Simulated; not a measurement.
The calculation used DFT PBE, scalar-relativistic, plane waves, PAW. All cells share a 420 eV cutoff and Γ-centred k meshes spaced at most about 0.3 Å⁻¹ (about 0.25 or finer for metals, 2π included). No spin polarisation.

These are static total energies at zero pressure.

Two forms of MnB₆ were relaxed alike.

1.

```
Mn B
1.0
     4.60268    0.00000    0.00000
    -2.30134    3.98604    0.00000
     0.00000    0.00000    2.74447
Mn B
1 6
Cartesian
  0.0000 0.0000 0.0000
  2.5926 2.3031 1.3722
  1.3119 1.0937 1.3722
  2.9996 0.5893 1.3722
  -0.2912 1.6830 1.3722
  0.9895 2.8923 1.3722
  -0.6982 3.3968 1.3722
```

2.

```
Mn B
1.0
     2.54177   -2.92261    0.00000
     2.54177    2.92261    0.00000
     0.00000    0.00000    3.61997
Mn B
1 6
Direct
  0.00000 0.00000 0.00000
  0.50000 0.00000 0.25384
  0.00000 0.50000 0.74616
  0.50000 0.00000 0.74616
  0.00000 0.50000 0.25384
  0.80153 0.80153 0.50000
  0.19847 0.19847 0.50000
```

Question: Which form is favoured at zero pressure, and by what margin per atom?

Answer: Cell 2 is lower, by 125 meV/atom. Cell 1 has space group P6/m (No. 175), 7.2 Å³/atom and no gap on its mesh; cell 2 has space group Cmmm (No. 65), 7.7 Å³/atom and no gap. Cell 1 and cell 2 both hold B–B nets. The lower one is the more open, so pressure narrows the difference. In cell 1, Mn is surrounded by 12 B at 2.19 Å; B is surrounded by 5 B at 1.71–1.83 Å and 2 Mn at 2.19 Å. In cell 2, Mn is surrounded by 12 B at 2.07–2.14 Å; B on a site of symmetry 2 is surrounded by 4 B at 1.73–1.84 Å and 2 Mn at 2.14 Å; B on a site of symmetry 2mm is surrounded by 4 B at 1.73 Å, 1 B at 2.02 Å and 2 Mn at 2.07 Å. Both come from invented guesses.

A magnetic state wasn't ruled out in cells without spin, among them P6/m, Cmmm. Cells relaxed within their symmetry can be saddle points.
